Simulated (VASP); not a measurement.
A VASP 6.6.1 single-point calculation on AlAs

INCAR

```
LWAVE = .FALSE.
ISMEAR = -1
ISIF = 2
GGA = PE
EDIFF = 1E-7
LCHARG = .FALSE.
IBRION = -1
ISYM = -1
LREAL = .FALSE.
LASPH = .TRUE.
ENCUT = 520
NBANDS = 11
SIGMA = 0.02
PREC = Accurate
NSW = 0
NELM = 120
```

KPOINTS

```
KPOINTS created by Atomic Simulation Environment
0
Gamma
4 4 4
0 0 0
```

POSCAR

```
Al As
 1.0000000000000000
    -0.0141946232000000    2.8389246377999999    2.8389246377999999
     2.8389246377999999   -0.0141946232000000    2.8389246377999999
     2.8247300146000001    2.8247300146000001    0.0000000000000000
 Al  As
   1   1
Cartesian
  0.0000000000000000  0.0000000000000000 -0.0040259828692678
  1.4123650073000003  1.4123650073000000  1.4234883017692672
```

The recommended PBE PAW datasets give the neutral cell 8 valence electrons.

Command

```
mpirun -np 1 vasp_std
```

OSZICAR

```
N       E                     dE             d eps       ncg     rms          rms(c)
DAV:   1     0.145029527571E+02    0.14503E+02   -0.29585E+03  1416   0.548E+02
DAV:   2    -0.846452845194E+01   -0.22967E+02   -0.21658E+02  1821   0.850E+01
DAV:   3    -0.950052847319E+01   -0.10360E+01   -0.10339E+01  1808   0.184E+01
DAV:   4    -0.950866903198E+01   -0.81406E-02   -0.81399E-02  1644   0.192E+00
DAV:   5    -0.950882320509E+01   -0.15417E-03   -0.15417E-03  1700   0.257E-01    0.326E+00
DAV:   6    -0.929893366495E+01    0.20989E+00   -0.36386E-01  1609   0.220E+00    0.189E+00
DAV:   7    -0.926249814497E+01    0.36436E-01   -0.18684E-01  1660   0.172E+00    0.706E-01
DAV:   8    -0.926361152152E+01   -0.11134E-02   -0.12881E-02  1525   0.538E-01    0.116E-01
DAV:   9    -0.926375134382E+01   -0.13982E-03   -0.44771E-04  1810   0.120E-01    0.671E-02
DAV:  10    -0.926392235426E+01   -0.17101E-03   -0.22606E-04  1507   0.793E-02    0.760E-03
DAV:  11    -0.926392748374E+01   -0.51295E-05   -0.23546E-05  1775   0.214E-02    0.611E-03
DAV:  12    -0.926392749590E+01   -0.12155E-07   -0.21928E-06  1571   0.735E-03    0.173E-03
DAV:  13    -0.926392771195E+01   -0.21606E-06   -0.22929E-07  1712   0.253E-03    0.152E-03
DAV:  14    -0.926392770304E+01    0.89141E-08   -0.22783E-08   928   0.712E-04
   1 F= -.92639277E+01 E0= -.92639277E+01  d E =-.963679E-12
```

From OUTCAR

```
k-points           NKPTS =     64   k-points in BZ     NKDIM =     64   number of bands    NBANDS=     11

   NELECT =       8.0000    total number of electrons

   dimension x,y,z NGX =    30 NGY =   30 NGZ =   30
   dimension x,y,z NGXF=    60 NGYF=   60 NGZF=   60

  energy-cutoff  :      520.00
  volume of cell :       45.76
      direct lattice vectors                 reciprocal lattice vectors
    -0.014194623  2.838924638  2.838924638    -0.175246793  0.175246793  0.176123027
     2.838924638 -0.014194623  2.838924638     0.175246793 -0.175246793  0.176123027
     2.824730015  2.824730015  0.000000000     0.177008067  0.177008067 -0.176123027

 k-points in reciprocal lattice and weights: KPOINTS created by Atomic Simulation Env
   0.00000000  0.00000000  0.00000000       0.016
   0.25000000 -0.00000000  0.00000000       0.016
   0.50000000 -0.00000000  0.00000000       0.016
  -0.25000000  0.00000000  0.00000000       0.016
  -0.00000000  0.25000000  0.00000000       0.016
   0.25000000  0.25000000  0.00000000       0.016
   0.50000000  0.25000000  0.00000000       0.016
  -0.25000000  0.25000000  0.00000000       0.016
   ...

 E-fermi :   4.3673

 k-point     1 :       0.0000    0.0000    0.0000
  band No.  band energies     occupation
      1      -7.9615      2.00000
      2       3.8129      2.00000
      3       3.8525      2.00000
      4       3.8946      2.00000
      5       5.8329      0.00000
      6       8.0413      0.00000
      7       8.1008      0.00000
      8       8.1536      0.00000
      9      12.6608      0.00000
     10      12.8212      0.00000
     11      12.8226      0.00000

 k-point     2 :       0.2500   -0.0000    0.0000
  band No.  band energies     occupation
      1      -7.3942      2.00000
      2       0.4496      2.00000
      3       3.3743      2.00000
      4       3.4164      2.00000
      5       6.4512      0.00000
      6       8.7097      0.00000
      7       8.7624      0.00000
      8      10.2224      0.00000
      9      12.0942      0.00000
     10      12.1694      0.00000
     11      13.2274      0.00000

 k-point     3 :       0.5000   -0.0000    0.0000
  band No.  band energies     occupation
      1      -6.5687      2.00000
      2      -1.7083      2.00000
      3       3.0380      2.00000
      4       3.0696      2.00000
      5       5.9880      0.00000
      6       8.5057      0.00000
      7       8.5445      0.00000
      8      11.5990      0.00000
      9      14.9308      0.00000
     10      15.2857      0.00000
     11      15.3937      0.00000

 k-point     4 :      -0.2500    0.0000    0.0000
  band No.  band energies     occupation
      1      -7.3942      2.00000
      2       0.4496      2.00000
      3       3.3743      2.00000
      4       3.4164      2.00000
      5       6.4512      0.00000
      6       8.7097      0.00000
      7       8.7624      0.00000
      8      10.2224      0.00000
      9      12.0942      0.00000
     10      12.1694      0.00000
     11      13.2274      0.00000

 k-point     5 :      -0.0000    0.2500    0.0000
  band No.  band energies     occupation
      1      -7.3942      2.00000
      2       0.4496      2.00000
      3       3.3743      2.00000
      4       3.4164      2.00000
      5       6.4512      0.00000
      6       8.7097      0.00000
      7       8.7624      0.00000
      8      10.2224      0.00000
      9      12.0942      0.00000
     10      12.1694      0.00000
     11      13.2274      0.00000

 ...

  Total        0.6738313      0.6738314      0.6723767      0.1564061     -0.0000015      0.0000010
  in kB       23.5928856     23.5928877     23.5419524      5.4762545     -0.0000515      0.0000364
  external PRESSURE =      23.5759086 kB  Pullay stress =       0.0000000 kB

 POSITION                                       TOTAL-FORCE (eV/Angst)
 -----------------------------------------------------------------------------------
      2.82473      2.82473      5.67382         0.000000     -0.000001     -0.002752
      1.41237      1.41237      1.42349        -0.000000      0.000001      0.002752
 -----------------------------------------------------------------------------------
    total drift:                               -0.000001      0.000001      0.000033

  FREE ENERGIE OF THE ION-ELECTRON SYSTEM (eV)
  ---------------------------------------------------
  free  energy   TOTEN  =        -9.2639277030 eV

  energy  without entropy=       -9.2639277030  energy(sigma->0) =       -9.26392770
```

It converged. Results: gap between bands v and c on the k mesh 1.38 eV; least direct gap on the k mesh 1.94 eV; pressure 2.4 GPa. Band v is the last that the valence electrons fill when counted band by band, and c is the next.

These settings aren't sound, so the numbers aren't properties of the crystal.

On sound settings PBE gives a gap of 1.40 eV on its mesh and a pressure of 2.1 GPa for the intended cell.

The run took about 31 s on one core of a shared host (Intel Xeon Platinum 8488C) and held 0.19 GiB at most.
